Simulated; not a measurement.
The calculation used DFT PBE, scalar-relativistic, plane waves, PAW. Several structures of GaSb from a search were relaxed, and the powder pattern of one of them was computed from 10° to 70° in 2θ (λ = 1.5406 Å).

Cu Kα1 powder pattern (kinematic, no thermal factors).
2θ (°) (relative intensity): 24.79 (100), 28.70 (6), 41.04 (74), 48.54 (48), 50.84 (2), 59.43 (12), 65.39 (19), 67.31 (2)

Question: Which structure gives it?
A.

Space group F-43m (No. 216). a = 6.216 Å, b = 6.216 Å, c = 6.216 Å, α = 90.00°, β = 90.00°, γ = 90.00°
```csv
atom,site,symmetry,x,y,z
Ga,4a,-43m,0.0000,0.0000,0.0000
Sb,4d,-43m,0.2500,0.2500,0.7500
```

B.

Space group Cmcm (No. 63). a = 3.211 Å, b = 7.720 Å, c = 7.783 Å, α = 90.00°, β = 90.00°, γ = 90.00°
| atom | site | symmetry | x | y | z |
| --- | --- | --- | --- | --- | --- |
| Ga | 4a | 2/m.. | 0.0000 | 0.0000 | 0.5000 |
| Sb | 4c | m2m | 0.0000 | 0.2746 | 0.2500 |

C.

Space group I4mm (No. 107). a = 3.874 Å, b = 3.874 Å, c = 7.035 Å, α = 90.00°, β = 90.00°, γ = 90.00°
```tsv
atom	site	symmetry	x	y	z
Ga	2a	4mm	0.0000	0.0000	0.2447
Sb	2a	4mm	0.5000	0.5000	0.3582
```

Answer: A. Its strongest line, at 2θ = 24.79°, has d = λ/(2 sin θ) = 3.589 Å and is the (1 1 1) reflection of the conventional F-43m cell with a = 6.216 Å. The others have their strongest lines at 32.6° (Cmcm); 32.7° (I4mm). In energy it is the lowest of those shown.

These are computed cells and needn't be stable.

Cost: 3 of the runs behind this (PBE cell relaxation; inputs of 2 to 4 atoms) took 19 s to 2.1 min of wall time each, on one thread of Intel Xeon 6975P-C (Granite Rapids). Launch command: `dft run input.yaml --threads 1 --pin off --max-ram 2560MiB --backend cpu --events-out ev --progress --plain --runs-dir out`. The hosts were shared with other jobs. The program was a development build.
